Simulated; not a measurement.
# Structure search for Al₂BC₃

Computed with an electronic-structure code, DFT PBE, scalar-relativistic, plane waves, PAW. All cells share a 420 eV cutoff and Γ-centred k meshes spaced at most about 0.3 Å⁻¹ (about 0.25 or finer for metals, 2π included). No spin polarisation.

Energies over the elements count from the elements' standard structures at the same level, with no fitted energy shifts.

All energies are static (0 K, no zero-point motion). Only the structures computed here compete, so a lower one can exist. No dispersion correction is applied, so the spacing and binding between layers, chains or molecules are poorly described (P-6m2), and this can change margins and order among such cells. In P-6m2, P-3m1, P-4m2, R-3m, P6/mmm and others an odd number of electrons in the primitive cell allows no gap without spin; a larger cell or a magnetic state could open one. The reference form of C is held partly by dispersion forces, which this level lacks.

Invented guesses were relaxed alike, and ends that match in structure were merged. ΔE counts from the first row. Coordination counts C atoms around Al and B (those within 1.25 times the shortest such distance or 1.15 times the sum of covalent radii, 1.27 where that leaves under three; the shortest distance is added where it exceeds 1.18 times the sum of covalent radii; a slash parts the counts of unlike sites). The ends were matched against large subsets of the Crystallography Open Database and the Materials Project, so a missing match doesn't prove that a structure is unreported.

```tsv
#	reached from	type and space group	atoms	Å³/atom	coordination	ΔE (meV/atom)	gap on mesh (eV)	in databases
1	Ce2CoSi3 type (P-6m2)	P-6m2 (No. 187)	6	11.4	Al 3 from 2.6 Å, B 3	0	0.00	no match
2	Ba2H3Br type (P-3m1)	P-3m1 (No. 164)	6	8.4	Al 6, B 6	568	0.00	no match
3	Li3MnAs2 type (P-4m2)	P-4m2 (No. 115)	6	9.0	Al 6, B 2	720	0.00	no match
4	Zr2AlFe3 type (R-3m)	R-3m (No. 166)	6	9.3	Al 3, B 6 from 1.9 Å	1246	0.00	no match
5	SrAg3Pd2 type (P6/mmm)	P6/mmm (No. 191)	6	10.2	Al 6, B 12 from 2.8 Å	1504	0.00	no match
6	random cell	P4/mmm (No. 123)	6	12.0	Al 4/6, B 12 from 2.9 Å	1761	0.00	no match
```

The lowest: Space group P-6m2 (No. 187), hexagonal, a = 2.631 Å, c = 11.432 Å. Al has 3 C at 2.61 Å, 3 B at 2.61 Å and 6 Al at 2.63 Å; B has 3 C at 1.52 Å, 6 Al at 2.61 Å and 6 B at 2.63 Å; C on its first site is surrounded by 3 C at 1.52 Å; around C on its second site lie 3 B at 1.52 Å, 6 Al at 2.61 Å and 6 C at 2.63 Å; C on its third site has 3 C at 1.52 Å. Its energy over the elements is +0.33 eV/atom. The separate elements lie lower, so it is unstable against them. An observed structure of this formula, if there is one, may be missing.

Space group P-6m2 (No. 187). a = 2.631 Å, b = 2.631 Å, c = 11.432 Å, α = 90.00°, β = 90.00°, γ = 120.00°
| atom | site | symmetry | x | y | z |
| --- | --- | --- | --- | --- | --- |
| Al | 2i | 3m. | 0.6667 | 0.3333 | 0.1860 |
| B | 1a | -6m2 | 0.0000 | 0.0000 | 0.0000 |
| C | 1b | -6m2 | 0.0000 | 0.0000 | 0.5000 |
| C | 1c | -6m2 | 0.3333 | 0.6667 | 0.0000 |
| C | 1d | -6m2 | 0.3333 | 0.6667 | 0.5000 |

The second: Space group P-3m1 (No. 164), trigonal, a = 2.881 Å, c = 6.976 Å. Al has 3 C at 2.03 Å and 3 C at 2.21 Å; B is surrounded by 6 C at 1.88 Å; C on a site of symmetry 3m is surrounded by 3 B at 1.88 Å, 3 Al at 2.21 Å and 3 C at 2.42 Å; C on a site of symmetry -3m has 6 Al at 2.03 Å. The shortest distance is 1.52 Å (B–C and C–C) in the first and 1.88 Å (B–C) in the second. The first holds C–C nets (shortest 1.52 Å); in the second the shortest C–C distance is 2.42 Å. Cells relaxed within their symmetry can be saddle points.

```cif
data_structure
_symmetry_space_group_name_H-M 'P-3m1'
_symmetry_Int_Tables_number 164
_cell_length_a 2.8809
_cell_length_b 2.8809
_cell_length_c 6.9764
_cell_angle_alpha 90.000
_cell_angle_beta 90.000
_cell_angle_gamma 120.000
_cell_volume 50.14
loop_
_atom_site_label
_atom_site_type_symbol
_atom_site_symmetry_multiplicity
_atom_site_Wyckoff_symbol
_atom_site_fract_x
_atom_site_fract_y
_atom_site_fract_z
_atom_site_occupancy
Al1 Al 2 d 0.33333 0.66667 0.83355 1
B1 B 1 b 0.00000 0.00000 0.50000 1
C1 C 2 d 0.33333 0.66667 0.37406 1
C2 C 1 a 0.00000 0.00000 0.00000 1
```

Some candidate types were left out of the draw beforehand, so a known form may be missing.
